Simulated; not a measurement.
All numbers below come from an electronic-structure code, DFT PBE, scalar-relativistic, plane waves, PAW, and for the lanthanide a 4f-in-core norm-conserving potential. All cells share a 690 eV cutoff and Γ-centred k meshes spaced at most about 0.3 Å⁻¹ (about 0.25 or finer for metals, 2π included). No spin polarisation.

These are static total energies at zero pressure.

Two forms of TbYAl4 were relaxed alike.

A.

```yaml
crystal:
  lattice:
    - [4.56163, 0.00000, 0.00000]
    - [-2.28081, 3.95048, 0.00000]
    - [0.00000, 0.00000, 7.01237]
  atoms:
    - { symbol: Tb, position: [0.00000, 0.00000, 0.50000] }
    - { symbol: Y, position: [0.00000, 0.00000, 0.00000] }
    - { symbol: Al, position: [0.33333, 0.66667, 0.75074] }
    - { symbol: Al, position: [0.33333, 0.66667, 0.24926] }
    - { symbol: Al, position: [0.66667, 0.33333, 0.75074] }
    - { symbol: Al, position: [0.66667, 0.33333, 0.24926] }
```

B.

```yaml
crystal:
  lattice:
    - [0.00000, 3.94016, 3.94016]
    - [3.94016, 0.00000, 3.94016]
    - [3.94016, 3.94016, 0.00000]
  atoms:
    - { symbol: Tb, position: [0.50000, 0.50000, 0.50000] }
    - { symbol: Y, position: [0.75000, 0.75000, 0.75000] }
    - { symbol: Al, position: [0.62487, 0.12504, 0.12504] }
    - { symbol: Al, position: [0.12504, 0.62487, 0.12504] }
    - { symbol: Al, position: [0.12504, 0.12504, 0.62487] }
    - { symbol: Al, position: [0.12504, 0.12504, 0.12504] }
```

Question: Which would you expect to be lower, and how large is the difference?

Answer: B is lower, by 29 meV/atom. A has space group P6/mmm (No. 191), 21.1 Å³/atom and no gap on its mesh; B has space group F-43m (No. 216), 20.4 Å³/atom and no gap. Counting all near atoms (those within 1.25 times the shortest distance at each site; a plus sign parts nearer from farther groups), A has Tb 12+2, Y 12+2, Al 3+6 and B has Tb 16, Y 16, Al 6+6. The denser one is the lower, and pressure would at first widen the difference. In A, Tb is surrounded by 12 Al at 3.17 Å and 2 Y at 3.51 Å; Y has 12 Al at 3.16 Å and 2 Tb at 3.51 Å; Al has 3 Al at 2.63 Å, 3 Y at 3.16 Å and 3 Tb at 3.17 Å. In B, Tb has 12 Al at 3.27 Å and 4 Y at 3.41 Å; Y is surrounded by 12 Al at 3.27 Å and 4 Tb at 3.41 Å; Al has 6 Al at 2.79 Å, 3 Tb at 3.27 Å and 3 Y at 3.27 Å. Both come from invented guesses. Checks on B: no imaginary mode at Γ (other wave vectors untested).

For metals, differences of a few meV/atom aren't resolved. Cells relaxed within their symmetry can be saddle points.

The lanthanide is trivalent by construction, without f bands, f moments or other valences.
